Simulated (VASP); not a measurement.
# Ga2P: single point with PBE

The system is Ga2P.

```xyz
3
Lattice="0.0000 3.2508 3.8029 2.6276 0.0000 3.8029 2.6276 3.2508 0.0000" Properties=species:S:1:pos:R:3 pbc="T T T"
Ga    2.6276    1.6254    1.9014
Ga    0.0000    1.6254    1.9014
P     2.6276    3.2508    3.8029
```

The cell was built by a generator and needn't be a form met in nature.

| Item | Value |
| --- | --- |
| Program | VASP 6.6.1 |
| Task | single point |
| Functional | PBE |
| Potentials or basis | VASP PAW PBE potentials, release 64 (Ga_d, P) |
| Cutoff | 520 eV |
| k mesh | 14 × 14 × 14 |
| Occupations | gaussian, width 0.1 eV |
| Spin | no spin polarisation |

```
Pressure               : 0.1 GPa
Band gap on the k mesh : none (metal or under the smearing width)
```

Levels at points of the mesh, in eV from the Fermi level:
| k point | band 13 | band 14 | band 15 | band 16 | band 17 | band 18 | band 19 | band 20 |
| --- | --- | --- | --- | --- | --- | --- | --- | --- |
| (0.00, 0.00, 0.00) | -3.60 | -2.44 | -0.86 | -0.47 | -0.25 | 2.00 | 4.42 | 4.53 |
| (0.50, 0.00, 0.00) | -4.42 | -3.62 | -1.31 | 1.13 | 1.53 | 3.55 | 3.64 | 4.47 |
| (0.50, 0.50, 0.00) | -3.73 | -1.24 | -1.08 | -0.69 | 2.55 | 3.79 | 3.83 | 5.24 |
| (0.50, 0.00, 0.50) | -4.78 | -2.15 | -1.62 | -1.40 | 1.91 | 2.13 | 2.70 | 4.12 |
| (0.00, 0.50, 0.50) | -4.93 | -4.44 | -4.30 | -2.25 | 2.70 | 2.72 | 5.90 | 6.81 |

Wall time 4.7 min on 1 thread of Intel(R) Xeon(R) 6975P-C (Granite Rapids) (shared host), peak memory 0.61 GiB.
